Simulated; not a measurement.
A relaxed cell of Al2GaN3 is given with its symmetry left out. The cell was found from a structure generator's guess, not taken from experiment.

These are results of DFT PBE, scalar-relativistic, plane waves, PAW, not measurements. Cutoff 420 eV, Γ-centred mesh, Gaussian smearing, no spin polarisation.

```
Al Ga N
1.0
    -1.46345    1.46345    6.21867
     1.46345   -1.46345    6.21867
     1.46345    1.46345   -6.21867
Al Ga N
2 1 3
Direct
  0.83228 0.83228 0.00000
  0.16772 0.16772 0.00000
  0.50000 0.50000 0.00000
  0.66961 0.66961 0.00000
  0.33039 0.33039 0.00000
  0.00000 0.00000 0.00000
```

Formation energies are uncorrected and refer to the elements' standard structures at the same level (N₂ as a molecule).

(1) What space group does it have?

(2) What is its formation energy per atom?

(3) Is it a metal?

Answers

(1) I4/mmm (No. 139), with Al and Ga ordered on rock salt sites. Conventional cell: a = 2.927 Å, c = 12.437 Å. Al has 6 N at 2.02–2.09 Å; Ga is surrounded by 6 N at 2.07–2.11 Å; around N on a site of symmetry 4mm lie 5 Al at 2.02–2.07 Å and 1 Ga at 2.11 Å; N on a site of symmetry 4/mmm has 4 Ga at 2.07 Å and 2 Al at 2.09 Å.

(2) −0.758 eV/atom. Whether it is stable depends on the other phases of the system, which aren't compared here.

(3) No, the gap on the 14×14×14 mesh is 2.47 eV.

The last run used a 14×14×14 mesh for its 6-atom cell and Gaussian smearing of 0.02 eV. Kohn–Sham gaps at this level usually fall short of measured ones. Symmetry constrained the relaxation, so the result can be a saddle point.

Wall times with 6 atoms in the input, where recorded: PBE single point (2 runs), 3.2 to 16 s each; PBE cell relaxation (3 runs), 19 to 28 s each. They ran on one thread of Intel Xeon 6975P-C (Granite Rapids). Launch command: `dft run input.yaml --threads 1 --pin off --max-ram 2560MiB --backend cpu --events-out ev --progress --plain --runs-dir out`. This isn't a like-for-like benchmark. The hosts were shared, so the times are rough. The program was a development build.
